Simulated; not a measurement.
# CdSnF6: the cost of one run

Method: DFT PBE+D3(BJ), scalar-relativistic, plane waves, PAW.

### Step 1. The system as given

The structure is trigonal, space group R-3 (No. 148). The conventional cell has a = 5.370 Å, b = 5.370 Å, c = 14.470 Å, α = 90.00°, β = 90.00°, γ = 120.00°. Cd (site symmetry -3) has 6 F at 2.44 Å as nearest neighbours. Around Sn (site symmetry -3) lie 6 F at 2.06 Å. Around F (site symmetry 1) lie 1 Sn at 2.06 Å and 1 Cd at 2.44 Å.

Structure file:

```xyz
8
Lattice="2.6850 1.5502 4.8233 -2.6850 1.5502 4.8233 0.0000 -3.1004 4.8233" Properties=species:S:1:pos:R:3 pbc="T T T"
Cd    0.0000    0.0000    7.2350
Sn    0.0000    0.0000    0.0000
F    -1.0418   -1.8478    8.4457
F    -1.0794    1.8261    8.4457
F     2.1212    0.0217    8.4457
F     1.0418    1.8478    6.0243
F     1.0794   -1.8261    6.0243
F    -2.1212   -0.0217    6.0243
```

Source of the structure: the Crystallography Open Database.

### Step 2. Probe: one point at the start

input.yaml reads:

```yaml
crystal:
  lattice:
    - [2.6850007755, 1.5501859205, 4.82333]
    - [-2.6850007755, 1.5501859205, 4.82333]
    - [0.0, -3.100371841, 4.82333]
  atoms:
    - { symbol: Cd, position: [0.5, 0.5, 0.5] }
    - { symbol: Sn, position: [0.0, 0.0, 0.0] }
    - { symbol: F, position: [0.191, 0.579, 0.981] }
    - { symbol: F, position: [0.579, 0.981, 0.191] }
    - { symbol: F, position: [0.981, 0.191, 0.579] }
    - { symbol: F, position: [0.809, 0.421, 0.019] }
    - { symbol: F, position: [0.421, 0.019, 0.809] }
    - { symbol: F, position: [0.019, 0.809, 0.421] }
basis:
  ecutwfc: 420
kpoints:
  mp_grid: { grid: [6, 6, 6] }
hamiltonian:
  xc: pbe
  dispersion: d3bj
scf:
  occupations: { method: gaussian, width: 0.1 }
output:
  forces: true
  stress: true
  eigenvalues: true
```

Run with:

```console
$ dft run input.yaml --threads 4 --pin off --max-ram 5120MiB --backend cpu --events-out ev --progress --plain --runs-dir out
```

**Question.** How long does this run take on 4 threads of an x86-64 CPU, shared host, and how much memory does it need?

About 2.2 s, with a peak of 0.61 GiB.
